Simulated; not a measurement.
Orderings of CuRh5 on the fcc lattice

All numbers below come from DFT PBE, scalar-relativistic, plane waves, PAW. All cells share a 420 eV cutoff and Γ-centred k meshes spaced about 0.3 Å⁻¹ or finer (0.25 for metals, 2π included). No spin polarisation.

These are static total energies at zero pressure. Each row is a relaxed arrangement of Cu and Rh on shared sites of the fcc type. The column n gives the unlike atoms among the 12 nearest shared sites, averaged over those sites; energies count from the lowest row.

```
row       space group    source  atoms  n (of 12)  V (Å³/atom)  gap on mesh (eV)  ΔE (meV/atom)
  1   P-3m1 (No. 164)  invented     12       1.00        13.78                 0            0.0
  2   P-3m1 (No. 164)  invented      6       2.00        13.79                 0              ?
  3  P4/mmm (No. 123)  invented      6       2.67        13.76                 0           21.3
  4     C2/m (No. 12)  invented      6       4.00        13.79                 0           37.3
```

The cell of row 2:

```
Cu Rh
1.0
     2.70082    0.00000    0.00000
    -1.35041    2.33898    0.00000
     0.00000    0.00000   13.09458
Cu Rh
1 5
Direct
  0.00000 0.00000 0.00000
  0.66667 0.33333 0.83666
  0.33333 0.66667 0.66895
  0.33333 0.66667 0.16334
  0.66667 0.33333 0.33105
  0.00000 0.00000 0.50000
```

Problem. Take rows 1 and 4 to fix a model with nearest pairs alone, and estimate the missing value.

Solution. The slope is (37.3 − 0.0)/(4.00 − 1.00) = 12.4 meV/atom for each unlike neighbour. At n = 2.00 that gives 0.0 + (12.4) × (2.00 − 1.00) = 12.4 meV/atom. The computed value is 8.7 meV/atom, so the model is off by +3.7. For this one row the model comes near; strain from unlike sizes and farther pairs are left out.

For metals, differences of a few meV/atom aren't resolved. A magnetic state wasn't ruled out in cells without spin, among them P-3m1 at 13.8 Å³/atom. The best arrangement computed on the hcp type lies 43 meV/atom higher than the lowest row. Only small cells were tried; in real samples the shared sites are often disordered. Some types were kept out of the candidates beforehand, so the set may lack a known form.

Timing: 12 of the runs behind this (PBE cell relaxation; inputs of 6 to 12 atoms) needed 67 s to 8.2 min of wall time each (median 3.1 min), on one thread of Intel Xeon at 2.5 GHz (Skylake/Cascade Lake). Launch command: `dft run input.yaml --threads 1 --pin off --max-ram 2560MiB --backend cpu --events-out ev --progress --plain --runs-dir out`. The hosts were shared, so the times are rough. The program was a development build.
